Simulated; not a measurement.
Relaxed sheet of InSb (a trial structure of the honeycomb type), cell area A = 18.685 Å²:

```yaml
crystal:
  lattice:
    - [4.64494, 0.00000, 0.00000]
    - [-2.32247, 4.02263, 0.00000]
    - [0.00000, 0.00000, 28.00000]
  periodic: [true, true, false]
  atoms:
    - { symbol: In, position: [0.33333, 0.66667, 0.51383] }
    - { symbol: Sb, position: [0.66667, 0.33333, 0.48617] }
```

These are results of DFT PBE+D3(BJ), scalar-relativistic, plane waves, PAW, not measurements. Cutoff 420 eV; k points 9×9×1 on the computed 2-atom cell (Γ-centred); Gaussian smearing, width 0.02 eV; no spin polarisation. No periodic images along c.

Under strain along x with y held, atoms relaxed, stress positive in compression; ΔE is the free energy at this smearing, of which the stress is the derivative:

```csv
strain (%),σxx (N/m),σyy (N/m),ΔE (meV/cell),thickness (Å)
-2,0.610,0.247,7.02,0.806
+2,-0.572,-0.228,6.78,0.750
```

Q: Which in-plane elastic constants follow from the stresses?

A: Central differences over Δε = 0.04 give C11 = 29.5 N/m from the stress along the strain and C12 = 11.9 N/m from the stress across it. The sheet is hexagonal, so C22 = C11: Poisson's ratio is C12/C11 = 0.40, Young's modulus (C11² − C12²)/C11 = 25 N/m and the shear modulus (C11 − C12)/2 = 8.8 N/m.

Q: Do the energies agree?

A: The second difference [ΔE(−ε) + ΔE(+ε)]/(A·ε²) = (7.02 + 6.78) meV/(18.685 Å² × 0.0004) × 16.02 N/m per eV/Å² = 29.6 N/m should equal C11 = 29.5 N/m; they differ by 0.1 %, so the two routes agree. The stress in compression and in tension differ in size because of the third-order constants.

Q: The unstrained thickness between the outer atoms is 0.775 Å. How does it respond?

A: d ln t/dε = (0.750 − 0.806)/(0.775 × 0.04) = -1.81: the sheet thins as it is stretched, as its bonds turn towards the plane.

The InSb sheet is compliant in the plane and softer still in shear: C11 is 29.5 N/m, but the shear modulus is only 8.8 N/m. Long, polar In–Sb bonds between diffuse valence orbitals resist stretching weakly, and the directional forces that hold the bond angles are weaker still. This probably explains the large Poisson's ratio of 0.40, since a lattice that shears easily contracts sideways rather than change its area. The buckling fits poor π overlap between large atoms and antimony's preference for pyramidal bonding with a lone pair of marked s character. It also gives the sheet a way to take up strain by flattening. Yet the thickness response of -1.81 is much smaller than rotation of rigid bonds would require at this shallow buckling, so the bonds must also lengthen on average under tension. The positive C11 and shear modulus, with C11 above C12, show resistance to small uniform in-plane strains, but not stability against phonons of finite wavevector or out-of-plane distortions.

Wall-clock times with 2 atoms in the input, where recorded: PBE+D3(BJ) cell relaxation, 39 s on one thread of Arm Neoverse V1; PBE+D3(BJ) relaxation (3 runs), 2 to 2.5 min each on one thread (processor not recorded). Launch command of the longest: `dft run input.yaml --threads 1 --pin off --max-ram 3072MiB --backend cpu --events-out ev --progress --plain --runs-dir out`. The times give a sense of scale, and aren't a controlled comparison. Some hosts were shared, so the times are rough. The program was a development build.
